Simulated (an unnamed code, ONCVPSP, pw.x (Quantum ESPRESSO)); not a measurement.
# phosphorus (P): does the ONCV potential hold in the solid?

```
Element                 : phosphorus
Generator               : ONCVPSP 4.0.1
Type                    : optimised norm-conserving Vanderbilt (ONCV)
Functional              : PBE
Relativity              : scalar-relativistic
Frozen core             : [Ne]
Valence charge          : 5
Reference configuration : 3s2 3p2.5 (charge +0.5)
Partial waves           : 3s: rc 1.30 bohr, ncon 3, nbas 7, qcut 5.6 1/bohr, 2 projectors, debl 2.8 Ha; 3p: rc 1.50 bohr, ncon 4, nbas 7, qcut 5.8 1/bohr, 2 projectors, debl 1.7 Ha; d scattering state at 0.11 Ha: rc 1.65 bohr, ncon 5, nbas 8, qcut 6.2 1/bohr, 2 projectors, debl 1.5 Ha
Local potential         : polynomial inside 1.20 bohr (lpopt 5, dvloc0 0 Ha)
Core correction         : Teter function, fcfact 3.75, rcfact 1.55
```

Atomic tests: cutoffs needed: 11 Ha and 14 Ha (the cutoffs (Ha) at which the residual kinetic energy of the hardest occupied pseudo-wave falls to 1 and 0.1 mHa per electron) The cutoffs count occupied waves only; projector 2 of the p channel, the hardest unoccupied one, needs 67 Ha at the loose tolerance.; ghost test: no bound ghost flagged; GHOST(+) flagged for s at 131.2 eV; largest excitation error: +3.5 meV (all-electron minus pseudo) for 3s2 3p1, out of 4 test configurations.

Crystal test: sc P in pw.x 7.5, no spin, 13³ k-points, Fermi–Dirac smearing 0.01 Ry, cutoffs 50/200 Ry. The reference is all-electron LAPW (unnamed code) with the same functional, mesh and smearing; V0 and B0 come from Birch–Murnaghan fits to the pressures at five volumes. Errors are pseudo minus all-electron; Δ is the rms difference of the E(V) curves that follow from these fits, minima aligned, over ±6 % about the mean V0. Mesh and smearing are coarse, so the numbers serve the comparison and aren't converged zero-temperature values; the lattice is a test structure that the element need not adopt.

```json
{"V (Å³/atom)": "13.890", "P all-electron (GPa)": "7.01", "P pseudo (GPa)": "6.24"}
{"V (Å³/atom)": "14.255", "P all-electron (GPa)": "3.42", "P pseudo (GPa)": "2.71"}
{"V (Å³/atom)": "14.621", "P all-electron (GPa)": "0.27", "P pseudo (GPa)": "-0.38"}
{"V (Å³/atom)": "14.987", "P all-electron (GPa)": "-2.41", "P pseudo (GPa)": "-3.00"}
{"V (Å³/atom)": "15.352", "P all-electron (GPa)": "-4.62", "P pseudo (GPa)": "-5.16"}
```

All-electron: a0 = 2.447 Å (V0 = 14.66 Å³/atom), B0 = 113.3 GPa.

Pseudopotential: mean pressure error (GPa): -0.65; a0 (Å): 2.443; a0 error (%): -0.19; B0 error (%): +1.0; Δ (meV/atom): 2.1.

Problem. At the middle volume, how do free energy and pressure move when the wave cutoff is lowered (ecutrho kept at four times it)?

Solution.

```tsv
cutoff (Ry)	shift of F (meV/atom)	shift of P (GPa)
22	+63.6	-1.91
30	+9.5	-0.16
40	+1.2	-0.06
```

The run at the middle volume (84 k-points, 6 iterations) took about 4.8 s on one core of a shared host (Intel(R) Xeon(R) CPU @ 2.60GHz, 96 threads, 756 GiB, load 12).
